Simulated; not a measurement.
Theory: DFT PBE, scalar-relativistic, plane waves, PAW. Settings: cutoff 420 eV, Γ-centred meshes spaced at most about 0.3 Å⁻¹, and about 0.25 Å⁻¹ or finer for metals (2π included), Gaussian smearing. No spin polarisation in the final relaxations.

All energies are static (0 K, no zero-point motion). All come from trial cells, and lower structures may exist.

Question: These unrelaxed guesses for TiAl5N6 are each relaxed within their symmetry. Order them by the energy at which they end, lowest first.
A.

```xyz
12
Lattice="3.3115 0.0000 0.0000 0.0000 4.6832 0.0000 0.0000 0.0000 9.9346" Properties=species:S:1:pos:R:3 pbc="T T T"
Ti    0.0000    0.0000    0.0000
Al    1.6558    2.3416    1.6558
Al    0.0000    0.0000    3.3115
Al    1.6558    2.3416    4.9673
Al    0.0000    0.0000    6.6231
Al    1.6558    2.3416    8.2788
N     0.0000    2.3416    3.3115
N     1.6558    0.0000    4.9673
N     0.0000    2.3416    6.6231
N     1.6558    0.0000    8.2788
N     0.0000    2.3416    0.0000
N     1.6558    0.0000    1.6558
```

B.

```xyz
12
Lattice="3.3115 0.0000 0.0000 0.0000 3.3115 0.0000 0.0000 0.0000 14.0497" Properties=species:S:1:pos:R:3 pbc="T T T"
Ti    0.0000    0.0000    0.0000
Al    1.6558    1.6558    2.3416
Al    0.0000    0.0000    4.6832
Al    1.6558    1.6558    7.0248
Al    0.0000    0.0000    9.3664
Al    1.6558    1.6558   11.7081
N     0.0000    0.0000    2.3416
N     1.6558    1.6558    4.6832
N     0.0000    0.0000    7.0248
N     1.6558    1.6558    9.3664
N     0.0000    0.0000   11.7081
N     1.6558    1.6558    0.0000
```

Answer: B (ends in P4/mmm, 0 meV/atom), A (ends in Pmmm, 22 meV/atom).

Cells relaxed within their symmetry can be saddle points. Some structure types and database cells were kept out of the candidates from the start, so a known form may be missing.

Timing: of two of the runs behind this (PBE cell relaxation; inputs of 12 atoms), the shorter took 3.1 min of wall time and the longer 3.8 min, on one thread of Arm Neoverse V2. Launch command: `dft run input.yaml --threads 1 --pin off --max-ram 2560MiB --backend cpu --events-out ev --progress --plain --runs-dir out`. The hosts were shared, and the program was a development build.
